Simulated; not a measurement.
The elements of this relaxed trial crystal are hidden behind letters.

```
lattice vectors (Å)
   3.4205    0.0000    0.0000
   0.0000    5.3443    0.0000
   0.0000    0.0000    5.3838
fractional positions
X 0.0000 0.8289 0.0483
X 0.0000 0.1711 0.5483
Z 0.5000 0.8415 0.6516
Z 0.5000 0.0714 0.8544
Z 0.5000 0.1585 0.1516
Z 0.5000 0.9286 0.3544
Z 0.5000 0.3866 0.8336
Z 0.5000 0.6134 0.3336
Q 0.5000 0.5489 0.6120
Q 0.5000 0.4511 0.1120
```

Level of theory: DFT PBE, scalar-relativistic, plane waves, PAW. Plane waves to 420 eV, a 10×6×6 mesh through Γ for the 10-atom cell and 0.10 eV Gaussian smearing; no spin polarisation.

```
Space group                                : Pmc2_1 (No. 26)
Conventional cell                          : a = 3.420 Å, b = 5.344 Å, c = 5.384 Å
Volume per atom                            : 9.84 Å³
Density                                    : 7.59 g/cm³
Energy over the elements                   : −0.30 eV/atom
Gap on the 10×6×6 mesh of the 10-atom cell : 0 eV (the bands overlap slightly)
```

Energies are uncorrected and count from the elements' standard states at the same level.

Question: X is a d-block element of period 6, Z is a p-block element of period 2 and Q is a p-block element of period 2. Which elements are they?

Answer: X = Hf, Z = B, Q = N, so the formula is HfB3N. Density times volume gives a mean mass of 7.59 × 9.84/1.6605 = 45.0 u per atom, and this set has 45.0 u. Around Hf lie 8 B at 2.39–2.57 Å, 2 N at 2.67 Å, 2 B at 2.74 Å, 2 B at 3.14 Å, 2 Hf at 3.25 Å and 2 N at 3.27 Å; B on its first site is surrounded by 1 N at 1.58 Å, 2 B at 1.64–1.67 Å, 1 B at 2.10 Å, 2 Hf at 2.52 Å, 1 B at 2.62 Å and 2 Hf at 2.74 Å; around N lie 3 B at 1.47–1.58 Å, 1 B at 2.46 Å and 2 Hf at 2.67 Å; 2 more sites not described. Other sets within the hints have nearly the same mass, so mass alone doesn't settle it; this one was computed.

These runs have no spin–orbit coupling, which can matter for Hf. The zero gap may come from the functional, which often closes small gaps, or the cell may be a true semimetal. A later test with randomly moved atoms led to a structure 21 meV/atom lower, so this end is a saddle point or a shallow minimum. Another cell of the same search, in C2/m, lies 37 meV/atom lower, so this cell isn't the stable form at this level.

Run times: 3 of the runs behind this (PBE cell relaxation; inputs of 10 atoms) took 92 s to 8.3 min of wall time each, on one thread of Arm Neoverse V2. Launch command: `dft run input.yaml --threads 1 --pin off --max-ram 2560MiB --backend cpu --events-out ev --progress --plain --runs-dir out`. The hosts were shared with other jobs. The program was a development build.
